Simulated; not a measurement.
Method: DFT PBE, scalar-relativistic, plane waves, PAW. Settings: cutoff 420 eV, Γ-centred meshes spaced at most about 0.3 Å⁻¹, and about 0.25 Å⁻¹ or finer for metals (2π included), Gaussian smearing. No spin polarisation.

Temperature and zero-point effects are left out.

Question: Which of these relaxed structures of Ge2Sb2Se is the lowest in energy?
A.

```xyz
5
Lattice="-2.0974 6.0454 3.0177 2.0974 -6.0454 3.0177 2.0974 6.0454 -3.0177" Properties=species:S:1:pos:R:3 pbc="T T T"
Ge    0.0000    8.0009    0.0904
Ge    0.0000    4.0899    0.0904
Sb    2.0974    4.3447   -1.6153
Sb    0.0000    1.7007    1.4024
Se    0.0000    6.0454    1.5409
```

B.

```xyz
5
Lattice="2.0500 1.1835 8.4687 -2.0500 1.1835 8.4687 0.0000 -2.3671 8.4687" Properties=species:S:1:pos:R:3 pbc="T T T"
Ge    0.0000    0.0000   15.3354
Ge    0.0000    0.0000   10.0707
Sb    0.0000    0.0000    5.2198
Sb    0.0000    0.0000   20.1863
Se    0.0000    0.0000    0.0000
```

C.

```xyz
5
Lattice="4.0132 0.0000 0.0000 -2.0066 3.4756 0.0000 0.0000 0.0000 8.8986" Properties=species:S:1:pos:R:3 pbc="T T T"
Ge    0.0000    2.3171    2.7777
Ge    2.0066    1.1585    6.1210
Sb    0.0000    2.3171    7.8471
Sb    2.0066    1.1585    1.0515
Se    0.0000    0.0000    4.4493
```

D.

```xyz
5
Lattice="4.1134 0.0000 0.0000 0.0000 4.1134 0.0000 0.0000 0.0000 8.4667" Properties=species:S:1:pos:R:3 pbc="T T T"
Ge    2.0567    2.0567    1.8076
Ge    2.0567    2.0567    6.6591
Sb    0.0000    0.0000    7.0577
Sb    0.0000    0.0000    1.4089
Se    2.0567    2.0567    4.2333
```

Answer: A. The next of these, B, lies 71 meV/atom higher. Forms: A Imm2; B R-3m; C P-3m1; D P4/mmm. Counting Ge or Sb atoms around Se (for each partner element, those within 1.25 times its shortest distance or 1.15 times the sum of covalent radii, where it is the nearest in units of that sum or under 1.3; the shortest distance is added where it exceeds 1.18 times the sum of covalent radii): A has Se 2; B has Se 6 from 2.9 Å; C has Se 6 from 2.9 Å; D has Se 2. D holds Sb–Sb pairs (shortest 2.82 Å) (bonds between like non-metal atoms; other contacts aren't counted). All come from invented guesses. The lowest form computed isn't among them: it has space group Cmc2_1 (No. 36), 30.1 Å³/atom and lies 6 meV/atom below the best shown.

For metals, differences of a few meV/atom aren't resolved. Spin–orbit coupling, which can matter for Sb, is left out. Cells relaxed within their symmetry can be saddle points. Some structure types and database cells were kept out of the candidates from the start, so a known form may be missing.
